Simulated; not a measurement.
CoAs₂ in the CdI2-type structure

Method: PBEsol, scalar-relativistic; collinear spin; PAW, 420 eV, 12×12×6 k-mesh, Gaussian smearing of 0.05 eV. The datasets are the program's generated set soft_2.

```yaml
crystal:
  lattice:
    - [3.24080, 0.00000, 0.00000]
    - [-1.62040, 2.80662, 0.00000]
    - [0.00000, 0.00000, 5.00708]
  atoms:
    - { symbol: Co, position: [0.00000, 0.00000, 0.00000] }
    - { symbol: As, position: [0.33333, 0.66667, 0.28286] }
    - { symbol: As, position: [0.66667, 0.33333, 0.71714] }
```

This is a trial structure; measured cells of the compound in the Crystallography Open Database are in space group P21/c.

Magnetic state: non-magnetic, site spin moments none.

The run above is the reference. The same cell was run again with other input settings; several of them aren't fit for production, so the rows show the settings' effect and aren't properties of the material.

```tsv
keys changed	outcome	ΔE (meV/atom)	P (GPa)	gap on the mesh (eV)	cell moment (μB)	largest force component (eV/Å)	SCF iterations	rough core-seconds	new warnings
none (reference)	converged	0.0	0.0	metal	0.00	0.000	–	–	–
kpoints.mp_grid.grid: [12, 12, 6] → [10, 10, 5]	converged	3.2	0.0	metal	0.00	0.005	14	24	–
scf.initial_density.chi_scale: 0.3; scf.eigensolver.kind: "davidson"; basis.precision: "f64"	converged	0.0	0.0	metal	0.00	0.000	15	50	–
```

ΔE is the energy with the smearing extrapolated to zero. It is left out where the change alters the Hamiltonian or the spin treatment. The varied runs start from atomic densities (corrected by the program's trained start where that serves), with the default search for lower states unless a row changes it.

What happens with these changes: basis.xc_grid: 4; hamiltonian.dispersion: "d3bjatm"?

outcome converged, P (GPa) -3.9, gap on the mesh (eV) metal, cell moment (μB) 0.00, largest force component (eV/Å) 0.004, SCF iterations 15, rough core-seconds 50.

The pair part of a dispersion correction pulls inward (a three-body part mostly pushes out), and in metals and ionic crystals with large ions it often overbinds.

1 further run (cut off, refused for memory, with changed atoms or starts, or in doubt) is left out.

Of the reference: The starting moments died out; a magnetic state reached from other starts isn't excluded.
